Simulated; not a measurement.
All numbers below come from DFT PBE, scalar-relativistic, plane waves, PAW. Settings: cutoff 420 eV, Γ-centred meshes spaced at most about 0.3 Å⁻¹ (2π included), Gaussian smearing. No spin polarisation.

All energies are static (0 K, no zero-point motion).

Compare these two cells of Si₃GeO₈, each relaxed at this level.

A.

```
Si Ge O
1.0
     3.02495   -3.05057    0.00000
     3.02495    3.05057    0.00000
     0.00000    0.00000    5.49416
Si Ge O
3 1 8
Direct
  0.00000 0.00000 0.74574
  0.00000 0.00000 0.25426
  0.50000 0.50000 0.50000
  0.50000 0.50000 0.00000
  0.69749 0.69749 0.73798
  0.69749 0.69749 0.26202
  0.81543 0.18457 0.00000
  0.80726 0.19274 0.50000
  0.30251 0.30251 0.73798
  0.30251 0.30251 0.26202
  0.18457 0.81543 0.00000
  0.19274 0.80726 0.50000
```

B.

```
Si Ge O
1.0
     3.26550    1.88534    2.56028
    -3.26550    1.88534    2.56028
     0.00000   -3.77068    2.56028
Si Ge O
3 1 8
Direct
  0.50000 0.00000 0.00000
  0.00000 0.50000 0.00000
  0.00000 0.00000 0.50000
  0.50000 0.50000 0.50000
  0.86291 0.33273 0.65633
  0.16516 0.16516 0.16516
  0.65633 0.86291 0.33273
  0.33273 0.65633 0.86291
  0.13709 0.66727 0.34367
  0.83484 0.83484 0.83484
  0.34367 0.13709 0.66727
  0.66727 0.34367 0.13709
```

**Question.** Which would you expect to be lower, and how large is the difference?

**Answer.** A is lower, by 0.32 eV/atom. A has Si and Ge ordered on rutile sites, space group Cmmm (No. 65), 8.4 Å³/atom and a gap of 3.57 eV on its mesh; B has Si and Ge ordered on pyrite sites, space group R-3 (No. 148), 7.9 Å³/atom and a gap of 2.49 eV. The lower one is the more open, so pressure narrows the difference. In A, Si on a site of symmetry mm2 is surrounded by 6 O at 1.79–1.83 Å; Ge has 6 O at 1.87–1.92 Å; around O on a site of symmetry m lie 2 Si at 1.77–1.83 Å and 1 Ge at 1.87 Å; 3 more sites not described. In B, Si has 6 O at 1.79–1.89 Å; Ge has 6 O at 1.96 Å; around O on a site of symmetry 1 lie 2 Si at 1.79–1.81 Å and 1 Ge at 1.96 Å; 1 more site not described. Both come from invented guesses. Shaken at random and relaxed again, A came back. The lowest form computed isn't among them: it has space group P-4 (No. 81), 15.7 Å³/atom and lies 157 meV/atom below the best shown. Checks on A: no imaginary mode on a 2×2×1 q mesh.

Kohn–Sham gaps at this level usually fall short of measured ones. Cells without such a test can be saddle points. Some structure types and database cells were kept out of the candidates from the start, so a known form may be missing.
